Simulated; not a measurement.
All numbers below come from an electronic-structure code, DFT PBE, scalar-relativistic, plane waves, PAW. Settings: cutoff 420 eV, Γ-centred meshes spaced at most about 0.3 Å⁻¹, and about 0.25 Å⁻¹ or finer for metals (2π included), Gaussian smearing. No spin polarisation.

Temperature and zero-point effects are left out.

Two forms of SiB2 were relaxed alike.

1.

Space group P6_3/mmc (No. 194). a = 2.983 Å, b = 2.983 Å, c = 7.272 Å, α = 90.00°, β = 90.00°, γ = 120.00°
```tsv
atom	site	symmetry	x	y	z
Si	2c	-6m2	0.3333	0.6667	0.2500
B	4f	3m.	0.3333	0.6667	0.9740
```

2.

Space group R3m:H (No. 160). a = 6.387 Å, b = 6.387 Å, c = 13.621 Å, α = 90.00°, β = 90.00°, γ = 120.00°
| atom | site | symmetry | x | y | z |
| --- | --- | --- | --- | --- | --- |
| Si | 3a | 3m | 0.3333 | 0.6667 | 0.3991 |
| Si | 3a | 3m | 0.3333 | 0.6667 | 0.0081 |
| Si | 9b | .m | 0.5124 | 0.4876 | 0.2112 |
| B | 9b | .m | 0.5144 | 0.4856 | 0.3615 |
| B | 9b | .m | 0.1585 | 0.8415 | 0.9781 |
| B | 3a | 3m | 0.3333 | 0.6667 | 0.1601 |
| B | 9b | .m | 0.0874 | 0.1748 | 0.0934 |

**Question.** Which would you expect to be lower, and how large is the difference?

**Answer.** Cell 2 is lower, by 77 meV/atom. Cell 1 has space group P6_3/mmc (No. 194), 9.3 Å³/atom and no gap on its mesh; cell 2 has space group R3m (No. 160), 10.7 Å³/atom and no gap. Counting B atoms around Si (those within 1.25 times the shortest such distance or 1.15 times the sum of covalent radii; a plus sign parts nearer from farther groups; a slash parts the counts of unlike sites), cell 1 has Si 2+6 and cell 2 has Si 3/4. Cell 1 holds B–B nets (shortest 1.76 Å); cell 2 holds B–B units of three or more atoms (shortest 1.67 Å). The lower one is the more open, so pressure narrows the difference. Even the lower one lies +0.41 eV/atom against the reference forms of the elements (uncorrected), so neither is stable at this level. Both come from invented guesses.

Cells relaxed within their symmetry can be saddle points.
